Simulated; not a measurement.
**Orderings of AlIn7 on the fcc lattice**

Computed with DFT PBE, scalar-relativistic, plane waves, PAW. Settings: cutoff 420 eV, Γ-centred meshes spaced at most about 0.3 Å⁻¹, and about 0.25 Å⁻¹ or finer for metals (2π included), Gaussian smearing. No spin polarisation.

Temperature and zero-point effects are left out. Each row is a relaxed arrangement of Al and In on shared sites of the fcc type. The column n gives the unlike atoms among the 12 nearest shared sites, averaged over those sites; energies count from the lowest row.

```
row       space group    source  atoms  n (of 12)  V (Å³/atom)  gap on mesh (eV)  ΔE (meV/atom)
  1  P4/nmm (No. 129)  invented     16       1.00        26.13                 0            0.0
  2  P4/mmm (No. 123)  invented      8       2.00        26.28                 0              ?
  3   Fm-3m (No. 225)  invented      8       3.00        26.28                 0           38.5
```

The cell of row 2:

```
Al In
1.0
     3.23462    0.00000    0.00000
     0.00000    3.23462    0.00000
     0.00000    0.00000   20.09482
Al In
1 7
Direct
  0.00000 0.00000 0.00000
  0.50000 0.50000 0.37026
  0.00000 0.00000 0.50000
  0.50000 0.50000 0.62974
  0.50000 0.50000 0.89249
  0.00000 0.00000 0.76089
  0.50000 0.50000 0.10751
  0.00000 0.00000 0.23911
```

Question: Take rows 1 and 3 to fix a model with nearest pairs alone, and estimate the missing value.

Answer: The slope is (38.5 − 0.0)/(3.00 − 1.00) = 19.2 meV/atom for each unlike neighbour. At n = 2.00 that gives 0.0 + (19.2) × (2.00 − 1.00) = 19.2 meV/atom. The computed value is 18.8 meV/atom, so the model is off by +0.4. For this one row the model comes near; strain from unlike sizes and farther pairs are left out.

For metals, differences of a few meV/atom aren't resolved. The best arrangement computed on the hcp type lies 27 meV/atom higher than the lowest row. The one arrangement computed on the bcc type lies 54 meV/atom higher than the lowest row. Only small cells were tried; in real samples the shared sites are often disordered. Some candidate types were left out of the draw beforehand, so a known form may be missing.
